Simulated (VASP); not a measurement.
# La2O3 in VASP: relaxation of the atoms with LDA

Aim: the relaxation of the atoms of La2O3 with LDA.

Everything below comes from runs of VASP 6.6.1. Logs are shortened: lines on timing, memory, paths and dates and some standing lists are left out, and cuts for length are marked.

## (1) The structure

The cell holds a slab with vacuum, 15 atoms: a = 3.861 Å, b = 3.861 Å, c = 30.282 Å, α = 90.00°, β = 90.00°, γ = 120.00°.

The cell was built by a generator and needn't be a form met in nature.

## (2) Relaxation of the atoms, LDA

Input file INCAR:

```
SYSTEM = La2O3
PREC = Accurate
ENCUT = 520
EDIFF = 1E-6
ISMEAR = 0
SIGMA = 0.03
LREAL = .FALSE.
LASPH = .TRUE.
NELM = 120
ALGO = Normal
ISIF = 2
LWAVE = .FALSE.
LCHARG = .FALSE.
LDIPOL = .TRUE.
IDIPOL = 3
DIPOL = 0.5 0.5 0.500
GGA = CA
IBRION = 2
NSW = 90
EDIFFG = -0.01
KPAR = 4
```

Input file KPOINTS:

```
Automatic mesh
0
G
  8 8 1
  0 0 0
```

Input file POSCAR:

```
La2O3
1.0
    3.8609907100      0.0000000000      0.0000000000
   -1.9304953600      3.3437160600      0.0000000000
    0.0000000000      0.0000000000     30.2821524100
O La
9 6
Direct
    0.3333330000      0.6666670000      0.2311592600
    0.0000000000      0.0000000000      0.3015935500
    0.6666670000      0.3333330000      0.3720278400
    0.3333330000      0.6666670000      0.4295657100
    0.0000000000      0.0000000000      0.5000000000
    0.6666670000      0.3333330000      0.5704342900
    0.3333330000      0.6666670000      0.6279721600
    0.0000000000      0.0000000000      0.6984064500
    0.6666670000      0.3333330000      0.7688407400
    0.6666670000      0.3333330000      0.2529839700
    0.3333330000      0.6666670000      0.3502031300
    0.6666670000      0.3333330000      0.4513904200
    0.3333330000      0.6666670000      0.5486095800
    0.6666670000      0.3333330000      0.6497968700
    0.3333330000      0.6666670000      0.7470160300
```

Potentials or basis: VASP PAW LDA potentials, release 64 (O, La).

Launch:

```bash
$ cat potpaw_LDA.64/O/POTCAR potpaw_LDA.64/La/POTCAR > POTCAR
$ mpirun -np 4 vasp_std > vasp.out
```

OUTCAR:

```text
SYSTEM = La2O3
   PREC = Accurate
   ENCUT = 520
   EDIFF = 1E-6
   ISMEAR = 0
   LREAL = .FALSE.
   LASPH = .TRUE.
   NELM = 120
   ISIF = 2
   GGA = CA
   IBRION = 2
   NSW = 90
   EDIFFG = -0.01

 ion  position               nearest neighbor table
   1  0.333  0.667  0.231-  10 2.33  10 2.33  10 2.33
   2  0.000  0.000  0.302-  10 2.67  11 2.67  10 2.67  11 2.67  10 2.67  11 2.67
   3  0.667  0.333  0.372-  11 2.33  11 2.33  11 2.33  12 2.40
   4  0.333  0.667  0.430-  12 2.33  12 2.33  12 2.33  11 2.40
   5  0.000  0.000  0.500-  12 2.67  13 2.67  12 2.67  13 2.67  12 2.67  13 2.67
   6  0.667  0.333  0.570-  13 2.33  13 2.33  13 2.33  14 2.40
   7  0.333  0.667  0.628-  14 2.33  14 2.33  14 2.33  13 2.40
   8  0.000  0.000  0.698-  14 2.67  15 2.67  14 2.67  15 2.67  14 2.67  15 2.67
   9  0.667  0.333  0.769-  15 2.33  15 2.33  15 2.33
  10  0.667  0.333  0.253-   1 2.33   1 2.33   1 2.33   2 2.67   2 2.67   2 2.67
  11  0.333  0.667  0.350-   3 2.33   3 2.33   3 2.33   4 2.40   2 2.67   2 2.67   2 2.67
  12  0.667  0.333  0.451-   4 2.33   4 2.33   4 2.33   3 2.40   5 2.67   5 2.67   5 2.67
  13  0.333  0.667  0.549-   6 2.33   6 2.33   6 2.33   7 2.40   5 2.67   5 2.67   5 2.67
  14  0.667  0.333  0.650-   7 2.33   7 2.33   7 2.33   6 2.40   8 2.67   8 2.67   8 2.67
  15  0.333  0.667  0.747-   9 2.33   9 2.33   9 2.33   8 2.67   8 2.67   8 2.67

  LATTYP: Found a hexagonal cell.
 ALAT       =     3.8609907100
 C/A-ratio  =     7.8431041887

  Lattice vectors:

 A1 = (   3.8609907100,   0.0000000000,   0.0000000000)
 A2 = (  -1.9304953600,   3.3437160600,   0.0000000000)
 A3 = (   0.0000000000,   0.0000000000,  30.2821524100)

Analysis of symmetry for initial positions (statically):
=====================================================================
 Subroutine PRICEL returns:
 Original cell was already a primitive cell.

 Routine SETGRP: Setting up the symmetry group for a
 hexagonal supercell.

 Subroutine GETGRP returns: Found 12 space group operations
 (whereof 12 operations were pure point group operations)
 out of a pool of 24 trial point group operations.

The static configuration has the point symmetry D_3d.

Analysis of symmetry for dynamics (positions and initial velocities):
=====================================================================
 Subroutine PRICEL returns:
 Original cell was already a primitive cell.

 Routine SETGRP: Setting up the symmetry group for a
 hexagonal supercell.

 Subroutine GETGRP returns: Found 12 space group operations
 (whereof 12 operations were pure point group operations)
[... 162 lines left out ...]
  free energy    TOTEN  =      -136.21165013 eV

  energy without entropy =     -136.21165013  energy(sigma->0) =     -136.21165013

------------------------ aborting loop because EDIFF is reached ----------------------------------------

  FORCE on cell =-STRESS in cart. coord.  units (eV):
  Direction    XX          YY          ZZ          XY          YZ          ZX
  --------------------------------------------------------------------------------------
  -------------------------------------------------------------------------------------
  Total       -3.9584517     -3.9584517     -0.8321476      0.0000000      0.0000000     -0.0000000
  in kB      -16.2226218    -16.2226220     -3.4103273      0.0000000      0.0000000     -0.0000000
  external PRESSURE =     -11.9518570 kB  Pullay stress =       0.0000000 kB
[... 128 lines left out ...]
  FREE ENERGIE OF THE ION-ELECTRON SYSTEM (eV)
  ---------------------------------------------------
  free  energy   TOTEN  =      -136.2304283224 eV

  energy  without entropy=     -136.2304283224  energy(sigma->0) =     -136.23042832

[... ionic steps 4 to 43 ...]

--------------------------------------- Ionic step       44  -------------------------------------------

 number of electron     120.0000003 magnetization

 dipolmoment           0.000000      0.000000     -0.000000 electrons x Angstroem

------------------------ aborting loop because EDIFF is reached ----------------------------------------

  FORCE on cell =-STRESS in cart. coord.  units (eV):
  Direction    XX          YY          ZZ          XY          YZ          ZX
  --------------------------------------------------------------------------------------
  -------------------------------------------------------------------------------------
  Total       -2.9256173     -2.9256173     -0.3563494      0.0000000      0.0000000      0.0000000
  in kB      -11.9898349    -11.9898350     -1.4603996      0.0000000      0.0000000      0.0000000
  external PRESSURE =      -8.4800232 kB  Pullay stress =       0.0000000 kB
[... 85 lines left out ...]
--------------------------------------- Ionic step       46  -------------------------------------------

 number of electron     120.0000003 magnetization

 dipolmoment           0.000000      0.000000      0.000000 electrons x Angstroem

 Free energy of the ion-electron system (eV)
  ---------------------------------------------------
  ext. energy  EPLUGINS =         0.00000000
  ---------------------------------------------------
  free energy    TOTEN  =      -136.23586666 eV

  energy without entropy =     -136.23586666  energy(sigma->0) =     -136.23586666

 E-fermi :   1.5583     XC(G=0):  -7.1049

 val. band max:        1.3558910789   @ k =   0.2500   0.2500   0.0000
 cond. band min:       5.2545707895   @ k =   0.5000   0.0000   0.0000
 fundamental gap:      3.8986797106
 Fermi energy:         1.5583055167

 k-point     1 :       0.0000    0.0000    0.0000
  band No.  band energies     occupation
      1     -28.2312      2.00000
      2     -28.2304      2.00000
      3     -28.0578      2.00000
      4     -27.9782      2.00000
      5     -27.8683      2.00000
      6     -27.8001      2.00000
[... 739 lines left out ...]
     71       6.3957      0.00000
     72       6.4080      0.00000

------------------------ aborting loop because EDIFF is reached ----------------------------------------

 vacuum level on the upper side and lower side of the slab       (xc-potential included)        -0.024        -0.024

  FORCE on cell =-STRESS in cart. coord.  units (eV):
  Direction    XX          YY          ZZ          XY          YZ          ZX
  --------------------------------------------------------------------------------------
  -------------------------------------------------------------------------------------
  Total       -2.9117138     -2.9117138     -0.3410868      0.0000000      0.0000000      0.0000000
  in kB      -11.9328554    -11.9328556     -1.3978500      0.0000000      0.0000000      0.0000000
  external PRESSURE =      -8.4211870 kB  Pullay stress =       0.0000000 kB
[... 30 lines left out ...]
  FREE ENERGIE OF THE ION-ELECTRON SYSTEM (eV)
  ---------------------------------------------------
  free  energy   TOTEN  =      -136.2358666579 eV

  energy  without entropy=     -136.2358666579  energy(sigma->0) =     -136.23586666

 reached required accuracy - stopping structural energy minimisation

 vacuum level on the upper side and lower side of the slab         7.145         7.145
```

OSZICAR:

```text
N       E                     dE             d eps       ncg     rms          rms(c)
DAV:   1     0.194603445887E+04    0.19460E+04   -0.45683E+04  1488   0.233E+03
DAV:   2     0.778374439501E+03   -0.11677E+04   -0.11070E+04  1696   0.477E+02
DAV:   3     0.167960311081E+03   -0.61041E+03   -0.60160E+03  2208   0.319E+02
[... 424 lines left out ...]
       N       E                     dE             d eps       ncg     rms          rms(c)
DAV:   1    -0.136235830269E+03    0.24246E-04   -0.48366E-03  1848   0.310E-01    0.174E-02
DAV:   2    -0.136235866508E+03   -0.36240E-04   -0.49244E-04  2712   0.170E-01    0.113E-02
DAV:   3    -0.136235867567E+03   -0.10591E-05   -0.39558E-05  2704   0.431E-02    0.939E-03
DAV:   4    -0.136235866658E+03    0.90964E-06   -0.61980E-06  1808   0.155E-02
  46 F= -.13623587E+03 E0= -.13623587E+03  d E =-.119558E-04
```

CONTCAR:

```text
La2O3
   1.00000000000000
     3.8609907099999998    0.0000000000000000    0.0000000000000000
    -1.9304953600000001    3.3437160600000002    0.0000000000000000
     0.0000000000000000    0.0000000000000000   30.2821524099999984
  O               La
     9     6
Direct
     0.3333330000000032    0.6666669999999968    0.2335306844152653
[... 19 lines left out ...]
  0.00000000E+00  0.00000000E+00  0.00000000E+00
  0.00000000E+00  0.00000000E+00  0.00000000E+00
  0.00000000E+00  0.00000000E+00  0.00000000E+00
  0.00000000E+00  0.00000000E+00  0.00000000E+00
  0.00000000E+00  0.00000000E+00  0.00000000E+00
  0.00000000E+00  0.00000000E+00  0.00000000E+00
  0.00000000E+00  0.00000000E+00  0.00000000E+00
  0.00000000E+00  0.00000000E+00  0.00000000E+00
  0.00000000E+00  0.00000000E+00  0.00000000E+00
  0.00000000E+00  0.00000000E+00  0.00000000E+00
  0.00000000E+00  0.00000000E+00  0.00000000E+00
```

It took 70 min on 4 MPI ranks of Intel Xeon 6975P-C (Granite Rapids), shared host; peak memory 0.59 GiB.

Results:

| Quantity | Value |
| --- | --- |
| Free energy | -136.2359 eV |
| Energy gained by relaxing | 1.6 meV/atom |
| Ionic steps | 46 |
| Largest force after relaxing | 0.005 eV/Å |
| Band gap on the k mesh | 3.90 eV, indirect (least direct gap 3.98 eV) |

Forces in eV/Å, atoms in the order of the input:
```
O    0.000  0.000  0.004
O    0.000  0.000 -0.001
O    0.000  0.000  0.001
O    0.000  0.000  0.000
O    0.000  0.000  0.000
O    0.000  0.000  0.000
O    0.000  0.000 -0.001
O    0.000  0.000  0.001
O    0.000  0.000 -0.004
La   0.000  0.000  0.005
La   0.000  0.000 -0.002
La   0.000  0.000  0.004
La   0.000  0.000 -0.004
La   0.000  0.000  0.002
La   0.000  0.000 -0.005
```

The path:
```
step  energy change (eV)  largest force (eV/Å)  pressure (GPa)
   1              0.0000                0.3886           -1.20
   3             -0.0188                0.0874           -1.16
   5             -0.0209                0.0833           -1.08
   7             -0.0219                0.0437           -1.07
   9             -0.0226                0.0475           -1.05
  11             -0.0227                0.0642           -1.04
  13             -0.0232                0.0213           -0.97
  15             -0.0232                0.0208           -0.96
  17             -0.0233                0.0139           -0.96
  19             -0.0234                0.0313           -0.95
  21             -0.0234                0.0388           -0.95
  23             -0.0236                0.0281           -0.93
  25             -0.0237                0.0204           -0.91
  27             -0.0237                0.0232           -0.91
  29             -0.0238                0.0639           -0.87
  31             -0.0238                0.0550           -0.88
  33             -0.0238                0.0479           -0.88
  35             -0.0241                0.0215           -0.86
  37             -0.0241                0.0230           -0.85
  39             -0.0241                0.0226           -0.85
  41             -0.0242                0.0285           -0.86
  43             -0.0242                0.0114           -0.85
  45             -0.0242                0.0122           -0.85
  46             -0.0242                0.0046           -0.84
```

Final structure:
```yaml
crystal:
  lattice:
    - [3.86099, 0.00000, 0.00000]
    - [-1.93050, 3.34372, 0.00000]
    - [0.00000, 0.00000, 30.28215]
  atoms:
    - { symbol: O, position: [0.33333, 0.66667, 0.23353] }
    - { symbol: O, position: [0.00000, 0.00000, 0.30219] }
    - { symbol: O, position: [0.66667, 0.33333, 0.37207] }
    - { symbol: O, position: [0.33333, 0.66667, 0.42963] }
    - { symbol: O, position: [0.00000, 0.00000, 0.50000] }
    - { symbol: O, position: [0.66667, 0.33333, 0.57037] }
    - { symbol: O, position: [0.33333, 0.66667, 0.62793] }
    - { symbol: O, position: [0.00000, 0.00000, 0.69781] }
    - { symbol: O, position: [0.66667, 0.33333, 0.76647] }
    - { symbol: La, position: [0.66667, 0.33333, 0.25343] }
    - { symbol: La, position: [0.33333, 0.66667, 0.35016] }
    - { symbol: La, position: [0.66667, 0.33333, 0.45152] }
    - { symbol: La, position: [0.33333, 0.66667, 0.54848] }
    - { symbol: La, position: [0.66667, 0.33333, 0.64984] }
    - { symbol: La, position: [0.33333, 0.66667, 0.74657] }
```

Caveat: spin-orbit coupling is left out, which moves the levels of the heavy elements. A hybrid or GW would open this gap; LDA tends to underestimate it.
